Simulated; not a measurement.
Method: DFT PBE, scalar-relativistic, plane waves, PAW. Settings: cutoff 420 eV, Γ-centred meshes spaced at most about 0.3 Å⁻¹, and about 0.25 Å⁻¹ or finer for metals (2π included), Gaussian smearing. No spin polarisation.

Temperature and zero-point effects are left out.

Compare these two cells of Al3RuN, each relaxed at this level.

A.

```cif
data_structure
_symmetry_space_group_name_H-M 'Cmcm'
_symmetry_Int_Tables_number 63
_cell_length_a 2.9543
_cell_length_b 10.0272
_cell_length_c 8.4175
_cell_angle_alpha 90.000
_cell_angle_beta 90.000
_cell_angle_gamma 90.000
_cell_volume 249.36
loop_
_atom_site_label
_atom_site_type_symbol
_atom_site_symmetry_multiplicity
_atom_site_Wyckoff_symbol
_atom_site_fract_x
_atom_site_fract_y
_atom_site_fract_z
_atom_site_occupancy
Al1 Al 4 c 0.00000 0.05223 0.75000 1
Al2 Al 8 f 0.50000 0.13779 0.47158 1
Ru1 Ru 4 c 0.00000 0.23989 0.25000 1
N1 N 4 a 0.00000 0.00000 0.50000 1
```

B.

```cif
data_structure
_symmetry_space_group_name_H-M 'P4mm'
_symmetry_Int_Tables_number 99
_cell_length_a 3.6220
_cell_length_b 3.6220
_cell_length_c 5.3762
_cell_angle_alpha 90.000
_cell_angle_beta 90.000
_cell_angle_gamma 90.000
_cell_volume 70.53
loop_
_atom_site_label
_atom_site_type_symbol
_atom_site_symmetry_multiplicity
_atom_site_Wyckoff_symbol
_atom_site_fract_x
_atom_site_fract_y
_atom_site_fract_z
_atom_site_occupancy
Al1 Al 1 a 0.00000 0.00000 0.03850 1
Al2 Al 2 c 0.50000 0.00000 0.55789 1
Ru1 Ru 1 b 0.50000 0.50000 0.87630 1
N1 N 1 a 0.00000 0.00000 0.39565 1
```

**Question.** Which is lower in energy, and by how much?

**Answer.** A is lower, by 94 meV/atom. A has space group Cmcm (No. 63), 12.5 Å³/atom and no gap on its mesh; B has space group P4mm (No. 99), 14.1 Å³/atom and no gap. Counting Al or Ru atoms around N (for each partner element, those within 1.25 times its shortest distance or 1.15 times the sum of covalent radii, where it is the nearest in units of that sum or under 1.3), A has N 6 and B has N 5. The denser one is the lower, and pressure would at first widen the difference. In A, Al on a site of symmetry m2m is surrounded by 2 N at 2.17 Å, 2 Ru at 2.55 Å, 10 Al at 2.90–3.05 Å and 1 Ru at 2.93 Å; Ru is surrounded by 8 Al at 2.55–2.65 Å, 1 Al at 2.93 Å, 2 Ru at 2.95 Å and 2 N at 3.20 Å; around N lie 4 Al at 2.04 Å, 2 Al at 2.17 Å, 2 N at 2.95 Å and 2 Ru at 3.20 Å; 1 more site not described. In B, Al on a site of symmetry 4mm has 1 N at 1.92 Å, 4 Ru at 2.71 Å and 8 Al at 3.16–3.33 Å; Ru has 4 Al at 2.49 Å and 4 Al at 2.71 Å; N has 5 Al at 1.92–2.01 Å; 1 more site not described. Both come from invented guesses. The lowest form computed isn't among them: it has space group P4/mmm (No. 123), 12.1 Å³/atom and lies 201 meV/atom below the best shown.

Cells relaxed within their symmetry can be saddle points. Some types were kept out of the candidates beforehand, so the set may lack a known form.
